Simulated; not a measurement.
# ZrP (NiAs-type structure)

Level of theory: DFT, PBE, scalar-relativistic, no spin polarisation; plane waves to 420 eV with PAW datasets, Γ-centred 10×10×6 mesh, 0.05 eV Gaussian smearing; PAW files: the program's generated set soft_2.

```cif
data_structure
_symmetry_space_group_name_H-M 'P 1'
_symmetry_Int_Tables_number 1
_cell_length_a 3.6915
_cell_length_b 3.6915
_cell_length_c 6.4885
_cell_angle_alpha 90.000
_cell_angle_beta 90.000
_cell_angle_gamma 120.000
_cell_volume 76.57
loop_
_atom_site_label
_atom_site_type_symbol
_atom_site_fract_x
_atom_site_fract_y
_atom_site_fract_z
_atom_site_occupancy
Zr1 Zr 0.00000 0.00000 0.00000 1
Zr2 Zr 0.00000 0.00000 0.50000 1
P1 P 0.33333 0.66667 0.25000 1
P2 P 0.66667 0.33333 0.75000 1
```

This is a trial structure; measured cells of the compound in the Crystallography Open Database are in space group Fm-3m (rock salt).

The geometry was relaxed with PBE and stays fixed; the gap of the first row includes a band path, the others are on their meshes. A negative pressure means that the level wants a smaller cell.

| level | k-mesh | gap (eV) | P (GPa) | rough cost (core-min) |
| --- | --- | --- | --- | --- |
| PBE | 10×10×6 | metal | 0.0 | – |

Task: Give the gap and the pressure for LDA (10×10×6).

Result: Gap zero (metallic), pressure -6.5 GPa; cost roughly 8 core-seconds.

Task: Give the gap and the pressure for PBE with spin–orbit coupling (10×10×6).

Result: Gap zero (metallic), pressure 0.0 GPa; cost roughly 80 core-seconds.

Task: And under r²SCAN (10×10×6, 500 eV): gap, pressure?

Result: Gap zero (metallic), pressure 0.2 GPa; cost roughly 23 core-seconds.

Task: And under PBEsol (10×10×6): gap, pressure?

Result: Gap zero (metallic), pressure -4.0 GPa; cost about 8 core-seconds.

**Reading the ladder.**

To first order a pressure P at this geometry moves the equilibrium volume by ΔV/V ≈ P/B0, with B0 = 127 GPa from PBE's equation of state: PBEsol −4.01/127.2 = −3.1 %, about 18.5 Å³/atom; LDA −6.46/127.2 = −5.1 %, about 18.2 Å³/atom (from 19.14). These are estimates, not relaxations.

The pressures rise from LDA over PBEsol to PBE. The gradient terms favour an uneven density and so weaken the binding; PBEsol's are smaller than PBE's, and LDA has none.

Pressures are a third of the stress tensor's trace; costs are rough, on shared cores (Arm Neoverse V1).
